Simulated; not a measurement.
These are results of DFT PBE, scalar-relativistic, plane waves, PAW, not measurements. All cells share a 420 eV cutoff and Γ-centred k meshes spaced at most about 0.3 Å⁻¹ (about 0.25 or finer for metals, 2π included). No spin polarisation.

Each guess is relaxed in cell and atoms at zero pressure, on a coarse mesh first where it starts far from rest and then on a converged one. The steps can't lower the symmetry of the start, but it can rise. Energies are static (0 K, no zero-point motion).

Two unrelaxed guesses for Sr3Zn2H:

Guess 1.

Space group P6/mmm (No. 191). a = 5.035 Å, b = 5.035 Å, c = 5.570 Å, α = 90.00°, β = 90.00°, γ = 120.00°
```tsv
atom	site	symmetry	x	y	z
Sr	2d	-6m2	0.3333	0.6667	0.5000
Sr	1a	6/mmm	0.0000	0.0000	0.0000
Zn	2c	-6m2	0.3333	0.6667	0.0000
H	1b	6/mmm	0.0000	0.0000	0.5000
```

Guess 2.

Space group P-6m2 (No. 187). a = 6.201 Å, b = 6.201 Å, c = 4.251 Å, α = 90.00°, β = 90.00°, γ = 120.00°
```json
{"atom": "Sr", "site": "3j", "symmetry": "mm2", "x": "0.1499", "y": "0.8501", "z": "0.0000"}
{"atom": "Zn", "site": "2h", "symmetry": "3m.", "x": "0.3333", "y": "0.6667", "z": "0.7148"}
{"atom": "H", "site": "1a", "symmetry": "-6m2", "x": "0.0000", "y": "0.0000", "z": "0.0000"}
```

Task: Where do they end, and which end is lower?

Result: Guess 1 ends lower, by 97 meV/atom. Guess 1: P6/mmm at 20.4 Å³/atom → P6/mmm at 29.3 Å³/atom; Guess 2: P-6m2 at 23.6 Å³/atom → P-6m2 at 56.4 Å³/atom. Counting Sr or Zn atoms around H (for each partner element, those within 1.25 times its shortest distance or 1.15 times the sum of covalent radii, where it is the nearest in units of that sum or under 1.3), the end of guess 1 has H 8 and the end of guess 2 has H 3. End of guess 1. Conventional cell: a = 5.741 Å, c = 6.167 Å. Around Sr on a site of symmetry -6m2 lie 2 Zn at 3.08 Å, 3 Sr at 3.31 Å and 3 H at 3.31 Å; Zn has 2 Sr at 3.08 Å, 3 Zn at 3.31 Å and 3 Sr at 3.31 Å; H is surrounded by 2 Sr at 3.08 Å and 6 Sr at 3.31 Å; 1 more site not described. End of guess 2. Conventional cell: a = 9.152 Å, c = 4.663 Å. Sr is surrounded by 1 H at 2.36 Å, 2 Zn at 3.16 Å and 2 Sr at 4.08 Å; around Zn lie 2 Zn at 2.29–2.38 Å and 3 Sr at 3.16 Å; H has 3 Sr at 2.36 Å.

Ends held by symmetry can be saddle points. Neither end is the lowest form computed: that has space group P4/mmm (No. 123) and lies 226 meV/atom below the better end. Even the lowest of the cells shown lies +0.16 eV/atom against the elements. With hydrogen, zero-point motion can shift such differences by 10 meV/atom or more. Some structure types and database cells were kept out of the candidates from the start, so a known form may be missing.
